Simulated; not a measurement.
# Notes on YbAs

```yaml
crystal:
  lattice:
    - [0.00000, 2.83639, 2.83639]
    - [2.83639, 0.00000, 2.83639]
    - [2.83639, 2.83639, 0.00000]
  atoms:
    - { symbol: Yb, position: [0.50000, 0.50000, 0.50000] }
    - { symbol: As, position: [0.00000, 0.00000, 0.00000] }
```

Single point with PBE, spin-orbit coupling. Cutoff 420 eV, PAW datasets, 6×6×6 Γ-centred k mesh, fermi-dirac filling (width 0.1 eV).

The state carries no moments; the state need not be the lowest.

- Stress: The pressure is 4.4 GPa (compression positive), so with the atoms held at these fractions the cell would first expand.
- Charges: Bader charges in e: Yb +1.48, As -1.48. In the mean Yb gives up most and As takes most.
- Formation energy: -1.18 eV an atom against the elements' usual phases (free molecules for gases, crystals otherwise, with no correction for O₂ or N₂), so it is bound against them; other compounds may still compete. Relaxing would lower it.
- Electronic structure: It is a metal, with about 4.7 states/eV a cell as the mean within 0.25 eV of the Fermi level, mostly Yb f (81 %) and As p (13 %).

Origin: a known structure type with other elements, at an estimated volume, so it need not be a known compound. Caveats: no spin polarisation, so a magnetic state may lie lower; the k mesh is coarse if the cell is a metal; f levels without a U or exact exchange are poorly placed.

Run time: the run behind this (2 atoms in its input) took 10 s on 2 threads (processor not recorded). The program was a development build.
